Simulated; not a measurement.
Formation energy of TiS in the NiAs-type structure

The computed numbers are results of PBEsol, scalar-relativistic (collinear spin) in a plane-wave PAW code at 420 eV, Γ-centred 12×12×6 mesh, 0.05 eV Gaussian smearing. The datasets are the program's generated set soft_2.

The start was a prototype's sites filled with these elements; the Crystallography Open Database holds the compound in this structure.

The structure is hexagonal, space group P6_3/mmc (No. 194). Conventional cell: a = 3.205 Å, b = 3.205 Å, c = 6.413 Å, α = 90.00°, β = 90.00°, γ = 120.00°. Around Ti (site symmetry -3m) lie 6 S at 2.45 Å. S (site symmetry -6m2) has 6 Ti at 2.45 Å as nearest neighbours. (Shells end 15 % past the nearest neighbour.)

The elements were computed in their standard states with the same datasets, cutoff and functional. Total energies depend on the potentials used, so only differences within one code and one set of settings carry meaning.

Energy of the relaxed cell (4 atoms, smearing extrapolated to zero): -6723.962 eV. Elements, in eV/atom: Ti -2473.896, S -884.892.

Problem. What is the formation energy?

Solution. [-6723.962 − (2 × -2473.896 + 2 × -884.892)] / 4 = -1.60 eV/atom, or -154 kJ per mole of atoms.

The value is for 0 K, without zero-point energy. Uncorrected semilocal values for oxides, chalcogenides and halides often miss by tenths of an eV an atom. A negative value shows stability against the elements alone, not against other compounds or structures.

The starting moments died out; a magnetic state reached from other starts isn't excluded. No antiparallel order was tried, and in such compounds it can hold moments and open a gap where a parallel start collapses. The relaxed cell is 6 % smaller in volume than the cell of this structure in the Crystallography Open Database (15.18 Å³/atom, 1963).

The run behind this (4 atoms in its input, 2 SCF iterations) took 18 s on 4 threads (processor not recorded). The program was a development build.
